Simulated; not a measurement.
# InAs (F-43m) under uniaxial strain along [001]

Wanted: the shifts of the zone-centre modes of InAs (F-43m) with strain.

Program: an electronic-structure code. Level of theory: DFT PBEsol, scalar-relativistic, plane waves, PAW; PAW set soft_1. Results are calculated unless marked as measured.

The database entry behind the starting cell differs from later determinations by our own check (about 0.4 % short), so it need not match the best structure at ambient conditions.

### 1. Starting point

The structure is cubic, space group F-43m (No. 216). The conventional cell has a = 6.036 Å, b = 6.036 Å, c = 6.036 Å, α = 90.00°, β = 90.00°, γ = 90.00°. Nearest to As lie 4 In at 2.61 Å. Nearest to In lie 4 As at 2.61 Å. Farther neighbours are not listed.

### 2. Relaxation

The cell and atoms are relaxed, since residual forces and stress would shift the frequencies.

Contents of input.yaml:

```yaml
crystal:
  lattice:
    - [0.0, 3.018, 3.018]
    - [3.018, 0.0, 3.018]
    - [3.018, 3.018, 0.0]
  atoms:
    - { symbol: As, position: [0.75, 0.75, 0.75] }
    - { symbol: In, position: [0.0, 0.0, 0.0] }
kpoints:
  mp_grid: { grid: [12, 12, 12] }
hamiltonian:
  xc: pbesol
  pseudopotentials: { kind: paw, paw: { folder: soft_1 }, xc_functional: pbe }
scf:
  occupations: { method: gaussian, width: 0.1 }
output:
  forces: true
  stress: true
  eigenvalues: true
  write_density: true
  write_potential: true
  elf: true
  volumetric_format: npy
relax:
  adjacent_minimum: "off"
  f_tol: 0.005
  max_steps: 80
  cell: { stress_tol: 0.05 }
```

Started as:

```
> dft run input.yaml --threads 4 --pin off --max-ram 10240MiB --backend cpu --events-out ev --progress --plain --runs-dir out
```

Numbers of over 12 decimals in the logs are rounded to 6 here.

Log:

```text
Engine: dft, aarch64-unknown-linux-gnu
Pseudopotentials: kind: paw
Pseudopotential: As, paw, valence charge 15, recommended cutoff 420 eV (normal), soft_1/As.paw
Pseudopotential: In, paw, valence charge 13, recommended cutoff 420 eV (normal), soft_1/In.paw
Functional definition: PBEsol
  exchange = pbesol_x
  correlation = pbesol_c
Crystal: 2 atoms, lattice volume = 54.978 Å³
Basis set: ecut = 420 eV, 1067 PW (Γ), exchange–correlation on 60×60×60 points (8 copies of the dense FFT grid, shifted against one another)
Bands: 18, of which v1, the nominal top of the filled ones, is band 14 counted from 1 (13 counted from 0)
Symmetry: 24 space group operations
Space group: F-43m (ITA 216), of the structure as read, at distance tolerance 3.8e-5 Å
k-points: 72 of 1728 (time reversal used)
Non-local potential: As, projectors of the file, l = 0: 2, l = 1: 2, l = 2: 3, l = 3: 1
Non-local potential: In, projectors of the file, l = 0: 2, l = 1: 2, l = 2: 2, l = 3: 1
PAW form: soft (Blöchl's): semilocal exchange-correlation on the pseudo side does not see the compensation charge
PAW frozen core: As, regenerated for the run's functional, and the local potential with it (the file was generated under x = pbe(κ = 0.804, μ = 0.219515), c = pbe(β = 0.066725))
PAW frozen core: In, regenerated for the run's functional, and the local potential with it (the file was generated under x = pbe(κ = 0.804, μ = 0.219515), c = pbe(β = 0.066725))
PAW one-centre angular grid: As, 590 points (default); XC on 64 Gauss nodes
PAW one-centre angular grid: In, 590 points (default); XC on 64 Gauss nodes
Initial density: superposition of atomic densities (chi_scale 0.1, normalization cell, long waves kept (reshape's long-wave potential 0.00 eV rms))
Initial wavefunctions: pseudopotential atomic-orbital guess
Functional: x = pbesol(κ = 0.804, μ = 0.123457), c = pbesol(β = 0.046)
SCF iter   1: F=—  HF=-10338.982068 eV  |F-HF|=—  |Δ(HF+E_count)|=         —  Δρ=2.89e-2  dr2=3.68e-1  ethr=3.10e-3  ⟨swp⟩=6.0  Hψ=6471  notcnv=0
preconditioner: auto → none  [insulator: Δε(μ)=0.853 eV  Ē_g=14.704 eV  σ=0.100 eV  W_gap=0.80  n_scr=14 (ndim 8)  ℏωp=21.2 eV  f_vac=0.007  D(μ)=0.03/eV (n_scr^D=0)  ε∞_Penn≈3.1]
SCF iter   2: F=—  HF=-10338.903289 eV  |F-HF|=—  |Δ(HF+E_count)|=   7.88e-2  Δρ=1.32e-2  dr2=6.73e-2  ethr=1.32e-3  ⟨swp⟩=2.0  Hψ=2158  notcnv=0
SCF iter   3: F=—  HF=-10338.892022 eV  |F-HF|=—  |Δ(HF+E_count)|=   1.13e-2  Δρ=2.02e-3  dr2=5.13e-3  ethr=2.41e-4  ⟨swp⟩=3.0  Hψ=2236  notcnv=0
SCF iter   4: F=—  HF=-10338.890143 eV  |F-HF|=—  |Δ(HF+E_count)|=   1.88e-3  Δρ=6.23e-4  dr2=1.03e-4  ethr=1.83e-5  ⟨swp⟩=2.0  Hψ=2305  notcnv=0
SCF iter   5: F=—  HF=-10338.890170 eV  |F-HF|=—  |Δ(HF+E_count)|=   2.70e-5  Δρ=1.90e-4  dr2=7.12e-6  ethr=3.68e-7  ⟨swp⟩=3.0  Hψ=2305  notcnv=0
SCF iter   6: F=—  HF=-10338.890178 eV  |F-HF|=—  |Δ(HF+E_count)|=   7.37e-6  Δρ=1.44e-5  dr2=8.74e-8  ethr=3.57e-10  ⟨swp⟩=8.3  Hψ=9647  notcnv=0
SCF iter   7: F=-10338.890178 eV  HF=-10338.890178 eV  |F-HF|=1.30e-8  |Δ(HF+E_count)|=   7.63e-9  Δρ=4.70e-6  dr2=1.04e-8  ethr=3.12e-10  ⟨swp⟩=6.0  Hψ=7832  notcnv=0
SCF 1 converged in 7 iterations: F = -10338.890178 eV  dr2 = 1.04e-8
  greatest PAW one-centre occupation: 0.999 electrons in one spin orbital (limit 2), on the As atom at site 0 (counted from 0), in its partial waves of l = 2
relax step   1: F+E_penalty+E_count = -10338.89017784 eV  Δ(F+E_penalty+E_count) = +0.000e0 eV  max|allowed force component| = 1.064e-16 eV/Å  Δτ_max = 0.0000 Å  P = +1.506 GPa  Ω = 54.978 Å³  (7 SCF iters, dr2 threshold 1.00e-7 eV, accepted)
Crystal: 2 atoms, lattice volume = 56.868 Å³
Basis set: ecut = 420 eV, 1139 PW (Γ), exchange–correlation on 60×60×60 points (8 copies of the dense FFT grid, shifted against one another)
Initial density: handed on by an earlier stage of this run
Initial wavefunctions: those handed on with the density
iter 1 solved again at ethr=3.62e-6 eV; its pass at ethr=3.10e-3 eV (dr2=1.01e-3 eV) is discarded
SCF iter   1: F=—  HF=-10338.895828 eV  |F-HF|=—  |Δ(HF+E_count)|=         —  Δρ=1.13e-3  dr2=9.90e-4  ethr=3.62e-6  ⟨swp⟩=2.0  Hψ=8453  notcnv=0
preconditioner: auto → none  [insulator: Δε(μ)=0.685 eV  Ē_g=14.525 eV  σ=0.100 eV  W_gap=0.81  n_scr=14 (ndim 8)  ℏωp=20.9 eV  f_vac=0.104  D(μ)=0.03/eV (n_scr^D=0)  ε∞_Penn≈3.1]
SCF iter   2: F=—  HF=-10338.895719 eV  |F-HF|=—  |Δ(HF+E_count)|=   1.09e-4  Δρ=4.99e-4  dr2=1.31e-4  ethr=3.54e-6  ⟨swp⟩=2.0  Hψ=1549  notcnv=0
SCF iter   3: F=—  HF=-10338.895735 eV  |F-HF|=—  |Δ(HF+E_count)|=   1.57e-5  Δρ=1.61e-4  dr2=2.12e-5  ethr=4.67e-7  ⟨swp⟩=2.0  Hψ=2304  notcnv=0
SCF iter   4: F=—  HF=-10338.895735 eV  |F-HF|=—  |Δ(HF+E_count)|=   2.53e-7  Δρ=3.55e-5  dr2=4.43e-7  ethr=7.57e-8  ⟨swp⟩=2.0  Hψ=2305  notcnv=0
SCF iter   5: F=-10338.895735 eV  HF=-10338.895735 eV  |F-HF|=2.71e-8  |Δ(HF+E_count)|=   4.80e-7  Δρ=8.85e-6  dr2=2.52e-8  ethr=7.14e-10  ⟨swp⟩=9.6  Hψ=9369  notcnv=0
SCF 2 converged in 5 iterations: F = -10338.895735 eV  dr2 = 2.52e-8
relax step   2: F+E_penalty+E_count = -10338.89573544 eV  Δ(F+E_penalty+E_count) = -5.558e-3 eV  max|allowed force component| = 1.417e-17 eV/Å  Δτ_max = 0.0000 Å  P = -0.458 GPa  Ω = 56.868 Å³  energy of the carried Pulay correction = -2.512e-4 eV  (5 SCF iters, dr2 threshold 2.00e-7 eV, accepted)
Crystal: 2 atoms, lattice volume = 56.416 Å³
iter 1 solved again at ethr=2.30e-7 eV; its pass at ethr=3.10e-3 eV (dr2=6.43e-5 eV) is discarded
SCF iter   1: F=—  HF=-10338.896484 eV  |F-HF|=—  |Δ(HF+E_count)|=         —  Δρ=2.64e-4  dr2=5.28e-5  ethr=2.30e-7  ⟨swp⟩=2.0  Hψ=7553  notcnv=0
preconditioner: auto → none  [insulator: Δε(μ)=0.712 eV  Ē_g=14.556 eV  σ=0.100 eV  W_gap=0.80  n_scr=14 (ndim 8)  ℏωp=21.0 eV  f_vac=0.091  D(μ)=0.03/eV (n_scr^D=0)  ε∞_Penn≈3.1]
SCF iter   2: F=—  HF=-10338.896476 eV  |F-HF|=—  |Δ(HF+E_count)|=   7.53e-6  Δρ=1.16e-4  dr2=6.94e-6  ethr=1.89e-7  ⟨swp⟩=2.0  Hψ=1542  notcnv=0
SCF iter   3: F=—  HF=-10338.896477 eV  |F-HF|=—  |Δ(HF+E_count)|=   5.29e-7  Δρ=3.71e-5  dr2=1.12e-6  ethr=2.48e-8  ⟨swp⟩=2.0  Hψ=2304  notcnv=0
SCF iter   4: F=-10338.896477 eV  HF=-10338.896477 eV  |F-HF|=2.07e-8  |Δ(HF+E_count)|=   1.04e-7  Δρ=8.29e-6  dr2=2.28e-8  ethr=7.14e-10  ⟨swp⟩=10.1  Hψ=11218  notcnv=0
SCF 3 converged in 4 iterations: F = -10338.896477 eV  dr2 = 2.28e-8
relax step   3: F+E_penalty+E_count = -10338.89647665 eV  Δ(F+E_penalty+E_count) = -7.412e-4 eV  max|allowed force component| = 2.353e-17 eV/Å  Δτ_max = 0.0000 Å  P = -0.022 GPa  Ω = 56.416 Å³  energy of the carried Pulay correction = -1.918e-4 eV  (4 SCF iters, dr2 threshold 2.00e-7 eV, accepted)
Initial wavefunctions: pseudopotential atomic-orbital guess (no wavefunctions were taken with the density)
iter 1 solved again at ethr=6.61e-8 eV; its pass at ethr=3.10e-3 eV (dr2=1.85e-5 eV) is discarded
SCF iter   1: F=—  HF=-10338.896660 eV  |F-HF|=—  |Δ(HF+E_count)|=         —  Δρ=6.03e-5  dr2=1.20e-7  ethr=6.61e-8  ⟨swp⟩=3.0  Hψ=10026  notcnv=0
preconditioner: auto → none  [insulator: Δε(μ)=0.711 eV  Ē_g=14.557 eV  σ=0.100 eV  W_gap=0.80  n_scr=14 (ndim 8)  ℏωp=21.0 eV  f_vac=0.092  D(μ)=0.03/eV (n_scr^D=0)  ε∞_Penn≈3.1]
SCF iter   2: F=—  HF=-10338.896673 eV  |F-HF|=—  |Δ(HF+E_count)|=   1.38e-5  Δρ=3.02e-5  dr2=3.41e-8  ethr=4.30e-10  ⟨swp⟩=2.0  Hψ=2238  notcnv=0
SCF iter   3: F=—  HF=-10338.896678 eV  |F-HF|=—  |Δ(HF+E_count)|=   4.56e-6  Δρ=4.80e-6  dr2=1.40e-9  ethr=1.22e-10  ⟨swp⟩=2.0  Hψ=1585  notcnv=0
SCF iter   4: F=—  HF=-10338.896678 eV  |F-HF|=—  |Δ(HF+E_count)|=   1.09e-7  Δρ=3.70e-7  dr2=4.44e-11  ethr=5.01e-12  ⟨swp⟩=2.0  Hψ=2305  notcnv=0
SCF iter   5: F=-10338.896678 eV  HF=-10338.896678 eV  |F-HF|=3.64e-12  |Δ(HF+E_count)|=  1.78e-10  Δρ=1.56e-7  dr2=1.10e-11  ethr=1.00e-12  ⟨swp⟩=6.0  Hψ=5633  notcnv=0
SCF 4 converged in 5 iterations: F = -10338.896678 eV  dr2 = 1.10e-11
relax step   4: F+E_penalty+E_count = -10338.89667806 eV  Δ(F+E_penalty+E_count) = -2.014e-4 eV  max|allowed force component| = 3.267e-17 eV/Å  Δτ_max = 0.0000 Å  P = -0.021 GPa  Ω = 56.416 Å³  stress off target by 2.06e-2 GPa  SCF on the basis re-selected at this cell (its energy is not comparable with the rows above)  (5 SCF iters)
basis re-selected at this cell: Δ(F+E_penalty+E_count) = -2.014e-4 eV, ΔP = +0.001 GPa vs the last step (what re-selecting the basis moved, of the pressure what is left beyond the Pulay correction that the steps carried, after the strain that the cell walked since its last selection, with what the two solves' SCF thresholds leave and, on support functions, any second-order correction that the steps lacked; it is no m [...]
SCF converged after 5 iterations
Free energy (F): -10338.896678 eV
Harris-Foulkes:  -10338.896678 eV  (|F-HF|=3.64e-12)
Internal energy: -10338.896525 eV  (E = F + TS)
E sigma→0 (E₀):  -10338.896601 eV
Entropy (-TS):   -0.000153 eV (-0.077 meV/atom)
Fermi energy:    7.330912 eV
--- Per-component energies (eV) ---
  E_band       = -326.964443
  E_kinetic    = 316.588757
  E_local      = -3506.445059  (includes V_loc(G=0)·N_el)
  E_nonlocal   = -63.451480
  E_hartree    = 1740.260956
  E_xc         = -211.376974
  E_vxc        = -163.006560  (∫ρ·V_xc dr)
  E_paw        = -6109.537308  (= ΣΔE_a)
  E_vpaw       = -391.172179  (= ΣTr[D̂ρ^β])
  E_aug_tail   = 0.000146  (compensation charges beyond the density's cutoff)
  E_ewald      = -2506.137896
  E_core_change = 1.202334  (= ΣΔE_core)
  E_smearing   = -0.000153  (= −TS)
  E_closure    = -0.000000  (closes the sum)
  Σ components = -10338.896678   (vs F -10338.896678, Δ=0.00e0)
--- Forces (eV/Å), atoms counted from 1 ---
  atom   1  As    -0.00000000     0.00000000     0.00000000
  atom   2  In     0.00000000    -0.00000000     0.00000000
  max |Σ_I F_I| component: 6.42e-17 eV/Å
--- Stress (GPa, compression-positive) ---
       -0.020584       0.000000      -0.000000
        0.000000      -0.020584      -0.000000
        0.000000      -0.000000      -0.020584
  P = ⅓ Tr σ = -0.0206 GPa (-0.206 kbar)
--- Band table (eV; the first three rows and the last of 72) ---
  k-point 0: bands = [... 10 lower, -4.4917, 6.8797, 7.2703, 7.2703, 7.2703, 11.1292, 11.1292, 11.1292]
  k-point 1: bands = [... 10 lower, -4.4212, 5.9264, 7.1811, 7.1811, 7.9810, 11.1431, 11.2616, 11.2616]
  k-point 2: bands = [... 10 lower, -4.2177, 4.7308, 6.9644, 6.9644, 8.3953, 11.4818, 11.5647, 11.5647]
  k-point 71: bands = [... 10 lower, -2.5038, 1.6237, 4.3733, 4.4569, 11.3649, 11.4769, 12.1443, 13.2472]
--- Relaxed structure (3 steps of the walk, 3 accepted, 1 SCFs on fresh bases) ---
  F+E_penalty+E_count = -10338.89667806 eV   max|allowed force component| = 3.267e-17 eV/Å   (the final SCF, on the basis selected at the relaxed cell)
  cell:  # Å, volume = 56.4158 Å³
    - [0, 3.044086, 3.044086]
    - [3.044086, 0, 3.044086]
    - [3.044086, 3.044086, 0]
  atoms:
    - { symbol: As, position: [0.750000, 0.750000, 0.750000] }
    - { symbol: In, position: [0, 0, 0] }
```

It took 8.4 s on 4 threads of Arm Neoverse V1, shared host; peak memory 0.43 GiB; 31 s of CPU time.

The steps of the relaxation:

```tsv
step	energy less that of the first step (eV)	largest force component (eV/Å)	pressure (GPa)	volume (Å³)
1	0.0000	0.0000	1.51	54.98
2	-0.0056	0.0000	-0.46	56.87
3	-0.0063	0.0000	-0.02	56.42
4*	-0.0065	0.0000	-0.02	56.42
```

Relaxation steps marked * repeat the geometry before them on a plane-wave basis chosen anew for their cell, so energy and pressure can jump there.

Forces are held to the 24 operations that the run works with; a distortion that breaks them can't arise in this run.

```tsv
conventional cell, symmetrised	before	after	change
a (Å)	6.036	6.088	+0.9 %
b (Å)	6.036	6.088	+0.9 %
c (Å)	6.036	6.088	+0.9 %
volume (Å³/atom)	27.49	28.21	+2.6 %
```

Final coordinates:

```xyz
2
Lattice="0.0000 3.0441 3.0441 3.0441 0.0000 3.0441 3.0441 3.0441 0.0000" Properties=species:S:1:pos:R:3 pbc="T T T"
As    4.5661    4.5661    4.5661
In    0.0000    0.0000    0.0000
```

Numbers from this step:

```yaml
pressure: -0.02058 GPa
volume_per_atom: 28.21 Å³
gap_on_the_k_mesh: 0 eV
```

ELF in the ac plane of a cell with a along [110], b along [-110] and c along [001] of the cube at fractional y = 0.000, with atoms of As and In within 0.2 Å of it. It is the smooth field of the valence electrons, not physical close to the nuclei.

Ten even steps from '_' (0.01) to '@' (0.72), each cell a mean:
```
__..----------------::____..----------------::__
::----::::..__..::----::::----::::..__..::----::
------::..______..::----------::..______..::----
::::::..__________..::::::::::..__________..::::
....________________........________________....
________________________________________________
__________......__________________......________
______..--==++==::____________..--==++==::______
____..==##%%%%##++--________..==##%%%%##++--____
__..==##%%%%%%%%%%++::____..==##%%%%%%%%%%++::__
..::**%%##++==**%%##==....::**%%##++==**%%##==..
::==%%@@**....==%%%%**--::==%%@@**....==%%%%**--
--==##@@##--::++@@@@++----==##@@##--::++@@@@++--
----++@@@@####%%@@##--------++@@@@####%%@@##----
..::--**@@@@@@@@%%==::....::--**@@@@@@@@%%==::..
____::--**######==--::______::--**######==--::__
```
Columns run along a (8.6 Å), rows up along c (6.1 Å), edges of the conventional cell, whose origin can differ from the input's. Atoms in or near the plane, at fractional coordinates: As at (0.75, 0.25), As at (0.25, 0.25), In at (0.50, 0.00), In at (0.00, 0.00).

Electrostatic potential energy in the ac plane of a cell with a along [110], b along [-110] and c along [001] of the cube at fractional y = 0.000, with atoms of As and In within 0.2 Å of it. With pseudopotentials it is smooth inside the atoms' cores, unlike the true potential.

Ten even steps from '0' (-30 eV) to '9' (12 eV), each cell a mean:
```
003799998510003799998510
126899999741126899999741
678999999876678999999876
899999999999899999999999
999999999999999999999999
999999999999999999999999
999999999999999999999999
999999999999999999999999
999998899999999998899999
999975568999999975568999
999757856899999757856899
999669985899999669985899
888659975888888659975888
357755656864357755656864
014887778620014887778620
002799998500002799998500
```
Columns run along a (8.6 Å; values clipped at the 3rd and 97th percentile), rows up along c (6.1 Å), edges of the conventional cell, whose origin can differ from the input's. Atoms in or near the plane, at fractional coordinates: As at (0.75, 0.25), As at (0.25, 0.25), In at (0.50, 0.00), In at (0.00, 0.00).

Valence density in the ac plane of a cell with a along [110], b along [-110] and c along [001] of the cube at fractional y = 0.000, with atoms of As and In within 0.2 Å of it. It is the smooth field of the valence electrons, not physical close to the nuclei.

Ten steps, logarithmic in the rise over the least value, from '_' (0 e/Å³) to '@' (33 e/Å³), each cell a mean:
```
**++--..__________..==****++--..__________..==**
==--..____________..::====--..____________..::==
....________________........________________....
________________________________________________
________________________________________________
________________________________________________
________________________________________________
________________________________________________
__________....____________________....__________
________..::::....______________..::::....______
______..::++**==....__________..::++**==....____
____....==@@@@##::..________....==@@@@##::..____
......::==%%@@**::............::==%%@@**::......
--::....::--==::::....::--::....::--==::::....::
**==::..............--++**==::..............--++
##**--..________..::++**##**--..________..::++**
```
Columns run along a (8.6 Å), rows up along c (6.1 Å), edges of the conventional cell, whose origin can differ from the input's. Atoms in or near the plane, at fractional coordinates: As at (0.75, 0.25), As at (0.25, 0.25), In at (0.50, 0.00), In at (0.00, 0.00).

In this step the volume went from 27.49 to 28.21 Å³/atom.

### 3. Tight relaxation

At this level the gap closes at Γ, and partly filled states there would soften the modes. So, after a tight relaxation on a Γ-centred mesh that is not shown, the volume is relaxed again on 12×12×12 points shifted off Γ, the mesh of all runs that follow.

Contents of input.yaml:

```yaml
crystal:
  lattice:
    - [0.0, 3.0435680955, 3.0435680955]
    - [3.0435680955, 0.0, 3.0435680955]
    - [3.0435680955, 3.0435680955, 0.0]
  atoms:
    - { symbol: As, position: [0.75, 0.75, 0.75] }
    - { symbol: In, position: [0.0, 0.0, 0.0] }
kpoints:
  mp_grid: { grid: [12, 12, 12], shift: [0.5, 0.5, 0.5] }
hamiltonian:
  xc: pbesol
  pseudopotentials: { kind: paw, paw: { folder: soft_1 }, xc_functional: pbe }
scf:
  occupations: { method: gaussian, width: 0.015 }
output:
  forces: true
  stress: true
  eigenvalues: true
relax:
  adjacent_minimum: "off"
  f_tol: 0.001
  max_steps: 60
  cell: { stress_tol: 0.01, fix: [shape] }
```

Log:

```text
[...]
k-point 181: bands = [... 10 lower, -3.0310, 1.6092, 5.7732, 6.2316, 8.6463, 11.6824, 12.0921, 14.1667]
--- Relaxed structure (2 steps of the walk, 2 accepted, 1 SCFs on fresh bases) ---
[...]
cell:  # Å, volume = 56.3924 Å³
    - [0, 3.043666, 3.043666]
    - [3.043666, 0, 3.043666]
    - [3.043666, 3.043666, 0]
  atoms:
    - { symbol: As, position: [0.749980, 0.749980, 0.749980] }
    - { symbol: In, position: [2.045892522081941e-5, 2.0458925220819416e-5, 2.0458925220819412e-5] }
[key lines of the parts left out:]
SCF converged after 6 iterations
Free energy (F): -10338.896946 eV
Fermi energy:    7.428747 eV
P = ⅓ Tr σ = -0.0015 GPa (-0.015 kbar)
```

The job ended after 15 s (4 threads; peak memory 0.53 GiB).

Little changed from the start: no atom moved by 0.005 Å and no cell edge by 0.1 %.

This step gave:

| Quantity | Value |
| --- | --- |
| pressure | -0.001457 GPa |
| gap on the k-mesh | 0.3532 eV |
| volume per atom | 28.20 Å³ |

The largest force component left is 0.60 meV/Å and the pressure is -0.001 GPa, within the tolerances set. The cell now holds 28.20 Å³/atom.

(Continued in part 2 of 2.)

[Logs are printed without paths, hosts, clocks, repeated set-up lines and the standing remarks that a program may print on its own settings, such as how far it seeks lower states.]

[Hosts, paths, dates, database ids (printed as entryN), source tags and the programs' standing remarks are cut or masked in the printed files.]
